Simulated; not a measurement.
# Calculated coordination and ¹⁴N quadrupole coupling for Ti4AlN3 at a changed volume

Cell: a structure deposited in the COD, relaxed with PBE at fixed cell and then changed (volume scaled by 1.04, ions relaxed).

Space group P6_3/mmc (No. 194); a = 3.0304, c = 23.7039 Å, γ = 120.00°.

```csv
site,Wyckoff,site symmetry,x,y,z
Ti1,4e,3m.,0.0000,0.0000,0.1531
Ti5,4f,3m.,0.3333,0.6667,0.0535
Al,2c,-6m2,0.3333,0.6667,0.2500
N11,2a,-3m.,0.0000,0.0000,0.0000
N13,4f,3m.,0.6667,0.3333,0.1050
```

One atom of each set is listed.

Level of theory: DFT, PBE, plane waves and PAW, scalar-relativistic, 420 eV cutoff, Γ-centred 14×14×2 k-points, Fermi–Dirac smearing 0.05 eV.

Q(¹⁴N) = 20.44 mb.

**Question.** Rank these N sites by |C_Q|, smallest first.
A. N11: 6 Ti at 2.16 Å
B. N13: 6 Ti at 2.09–2.13 Å

**Answer.** B (0.043 MHz, η = 0.00), A (0.170 MHz, η = 0.00).

An axis of threefold or higher order runs through N13 and N11, so V_zz lies along it and η is zero.

The run finds no gap above 0.1 eV (a metal, or nearly one), so the gradients can move by 10 % or more with the k-mesh. At this changed cell the PBE pressure is -6 GPa.

The run behind this (16 atoms in its input) took 38 s (wall time) on 4 threads of Intel Xeon Platinum 8259CL (Skylake/Cascade Lake), with a peak memory of 1.2 GiB. The host was shared, so the time is rough. The program was a development build.
